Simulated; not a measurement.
## Property card for BeH₂

Method: DFT PBE, scalar-relativistic, plane waves, PAW.

Cutoff 420 eV; k points 4×4×6 on the computed 18-atom cell (Γ-centred); Gaussian smearing, width 0.02 eV; no spin polarisation.

The structure is relaxed at this level of theory with its symmetry kept, and needn't be the ground state of this composition.

Space group Cmcm (No. 63), orthorhombic, a = 6.462 Å, b = 14.034 Å, c = 4.590 Å. Around Be on a site of symmetry m lie 4 H at 1.41–1.42 Å; around Be on a site of symmetry m2m lie 4 H at 1.41 Å; H on a site of symmetry m2m has 2 Be at 1.42 Å; H on a site of symmetry -1 has 2 Be at 1.41 Å; H on a site of symmetry m is surrounded by 2 Be at 1.41 Å; H on a site of symmetry 2/m has 2 Be at 1.41 Å.

- Volume per atom: 11.56 Å³
- Formation energy from the elements' standard states (uncorrected): -0.010 eV/atom
- Kohn–Sham band gap: 6.08 eV
- Orbital (Löwdin) character of the top 1 eV of the valence band: H 1s 93 %, unprojected 6 %

The cell was found from a structure generator's guess, not taken from experiment. Kohn–Sham gaps at this level usually fall short of measured ones.

Wall times with 18 atoms in the input, where recorded: PBE cell relaxation, 23 s; PBE single point, 67 s. They ran on one thread of Arm Neoverse V2. This isn't a like-for-like benchmark. The hosts were shared, and the program was a development build.
